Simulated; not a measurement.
**Is this BeCdO₂ structure a true minimum?**

The cell was found from a proposed guess, not taken from experiment.

All numbers below come from DFT PBE, scalar-relativistic, plane waves, PAW. Plane waves to 420 eV, a k mesh through Γ of 6×4×6 on the computed 16-atom cell and Gaussian smearing (0.02 eV); no spin polarisation.

The cell below (16 atoms, space group Pna2_1 (No. 33)) is relaxed within its symmetry.

```yaml
crystal:
  lattice:
    - [5.28980, 0.00000, 0.00000]
    - [0.00000, 6.46332, 0.00000]
    - [0.00000, 0.00000, 5.07097]
  atoms:
    - { symbol: Be, position: [0.43713, 0.62502, 0.50309] }
    - { symbol: Be, position: [0.93713, 0.87498, 0.50309] }
    - { symbol: Be, position: [0.56287, 0.37498, 0.00309] }
    - { symbol: Be, position: [0.06287, 0.12502, 0.00309] }
    - { symbol: Cd, position: [0.90901, 0.37781, 0.49674] }
    - { symbol: Cd, position: [0.59099, 0.87781, 0.99674] }
    - { symbol: Cd, position: [0.40901, 0.12219, 0.49674] }
    - { symbol: Cd, position: [0.09099, 0.62219, 0.99674] }
    - { symbol: O, position: [0.12626, 0.67150, 0.43410] }
    - { symbol: O, position: [0.52859, 0.42426, 0.32407] }
    - { symbol: O, position: [0.62626, 0.82850, 0.43410] }
    - { symbol: O, position: [0.02859, 0.07574, 0.32407] }
    - { symbol: O, position: [0.87374, 0.32850, 0.93410] }
    - { symbol: O, position: [0.47141, 0.57574, 0.82407] }
    - { symbol: O, position: [0.37374, 0.17150, 0.93410] }
    - { symbol: O, position: [0.97141, 0.92426, 0.82407] }
```

For the test it was strained at random (σ = 1.5 % a component), the atoms were moved at random (σ = 0.05 Å), and all was relaxed again on a coarse 4×4×2 mesh (in the run’s order of axes) with 0.10 eV smearing, with no symmetry imposed.

**Question.** Is the structure stable against such a distortion?

**Answer.** It returns, within 1 meV/atom of the unmoved cell on that mesh and with the same symmetry when read at 0.1 Å. No instability shows in this cell; modes of other wave vectors, which need another repeat, aren't tested.

Wall-clock times with 16 atoms in the input, where recorded: PBE single point, 18 s; PBE cell relaxation (2 runs), 3.5 to 6.9 min each. They ran on one thread of Intel Xeon at 2.7 GHz. Launch command: `dft run input.yaml --threads 1 --pin off --max-ram 2560MiB --backend cpu --events-out ev --progress --plain --runs-dir out`. This isn't a like-for-like benchmark. The hosts were shared with other jobs. The program was a development build.
